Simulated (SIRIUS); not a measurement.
Crystal: SiC.

```
CELL_PARAMETERS angstrom
2.97508 0.00000 0.00000
0.00000 4.20842 0.00000
-1.40385 0.00000 4.77498
ATOMIC_POSITIONS crystal
Si 0.86244 0.25000 0.21333
Si 0.13756 0.75000 0.78667
C 0.58702 0.25000 0.68406
C 0.41298 0.75000 0.31594
```

The cell was built by a generator and needn't be a form met in nature.

Program: SIRIUS 7.10.0. Alike in all runs: task single point; potentials or basis PseudoDojo 0.4.1 PBE standard (scalar relativistic); no spin polarisation; cell as given; k mesh 5 × 3 × 3; cutoff (eV) 1127; smearing fermi-dirac 0.05 eV; the mesh is coarse, so values aren't converged.

Q: Order these runs on this cell by their pressure, lowest first.
A. level AM05; libxc names ["XC_GGA_X_AM05", "XC_GGA_C_AM05"]
B. level BLYP; libxc names ["XC_GGA_X_B88", "XC_GGA_C_LYP"]
C. level EV93PW91; libxc names ["XC_GGA_X_EV93", "XC_GGA_C_PW91"]
D. level HCTH407; libxc names ["XC_GGA_XC_HCTH_407"]
E. level RPBE; libxc names ["XC_GGA_X_RPBE", "XC_GGA_C_PBE"]

A: A (-30.1 GPa), D (-27.5 GPa), E (-25.4 GPa), C (-21.4 GPa), B (-18.6 GPa).

Caveats: all runs use coarse meshes; the potentials were made for another functional, which shifts forces and pressure; the pressure on the cell as given is tens of GPa (some runs); the potentials were made for a functional far from this one (some runs).

Runs at the PBE level aren't shown here.

Wall times with 4 atoms in the input: BLYP single point, 34 s; AM05 single point, 34 s; HCTH407 single point, 34 s; RPBE single point, 34 s; EV93PW91 single point, 34 s. They ran on one thread of Arm Neoverse V1. The times give a sense of scale, and aren't a controlled comparison. The hosts were shared with other jobs.
